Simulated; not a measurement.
MoSSe as a Janus 1T monolayer was put through the program (plane waves). Cell and atoms come from a relaxation with r2SCAN.

Structure:
```
Mo S Se
1.0
     3.25254    0.00000    0.00000
    -1.62627    2.81678    0.00000
     0.00000    0.00000   30.29136
Mo S Se
1 1 1
Cartesian
  0.0000 0.0000 9.0759
  0.0000 1.8779 10.5880
  1.6263 0.9389 7.3361
```
Periodic in the plane only; c spans the vacuum.

Abridged output:
```
scf.n_extra_bands = 4 over 18 filled bands (N_el = 36.0): the run solves 22 bands
Crystal: 3 atoms, lattice volume = 277.520 Å³
Basis set: ecut = 420 eV, 5537 PW (Γ)
Bands: 22, of which v1, the nominal top of the filled ones, is band 18 counted from 1 (17 counted from 0)
Symmetry: 6 space group operations
Space group: P3m1 (ITA 156)
k-points: 19 of 144 (time reversal used)
preconditioner: auto → LDOS  [σ=0.020 eV  ℏωp=9.5 eV  β→1.0]
Free energy (F): -11328.744682 eV
Internal energy: -11328.743107 eV  (E = F + TS)
E sigma→0 (E₀):  -11328.743894 eV
Entropy (-TS):   -0.001575 eV (-0.525 meV/atom)
Fermi energy:    -4.738851 eV
--- Forces (eV/Å), atoms counted from 1 ---
  atom   1  Mo      0.00000      0.00000      0.08987
  atom   2  S       0.00000      0.00000      0.25599
  atom   3  Se      0.00000      0.00000    -0.34588
--- 2D stress c σ (N/m, compression-positive) ---
        0.084300       0.000000       0.000000
        0.000000       0.084300       0.000000
        0.000000       0.000000       0.000000
  P = ½ c Tr σ = 0.0843 N/m
--- Band table (eV; the first three rows and the last of 19) ---
  k-point 0: bands = […, -8.5255, -8.5255, -7.8734, -5.7194, -5.7194, -5.6582, -4.6941, -4.6941, -1.5597, -1.5597]
  k-point 1: bands = […, -8.9638, -8.4737, -7.5261, -6.2593, -6.0071, -5.6933, -4.6145, -4.4324, -1.9999, -1.6348]
  k-point 2: bands = […, -9.5409, -8.3742, -7.6375, -7.0664, -6.4042, -5.8153, -4.5049, -4.1087, -2.5511, -1.7386]
  k-point 18: bands = […, -10.2753, -10.1711, -8.6196, -8.5813, -8.5672, -4.5123, -4.3614, -4.1335, -1.8092, -1.7207]
```

Q: Write the input file that gave this output, leaving the band path aside.

A:
```yaml
crystal:
  # lattice and atoms as above
  periodic: [true, true, false]
kpoints:
  mp_grid: { grid: [12, 12, 1] }
hamiltonian:
  xc: pbe
scf:
  occupations: { method: fermi_dirac, width: 0.02 }
  n_extra_bands: 4
output:
  forces: true
  stress: true
  eigenvalues: true
```
A stress in N/m and a mesh with one point along c mark a sheet. A single point prints forces and stress when the output block asks for them. Close relatives of this functional can't be ruled out from these lines alone. Keys that aren't typed take their defaults; thresholds and the kind of smearing can't be read off these lines.

PBE gives no gap: the lowest nominally empty band dips 0.21 eV below the top of the last filled one (its bottom at K–Γ (0.40 of the way from K), the top at K), so the cell is a metal or semimetal at this level.

These are computed values for a spin-unpolarised cell that may be hypothetical; none is a measurement.

The runs are scalar-relativistic, without spin-orbit coupling.

Where bands overlap, v1 and c1 are numbered by the electron count and aren't everywhere filled or empty.
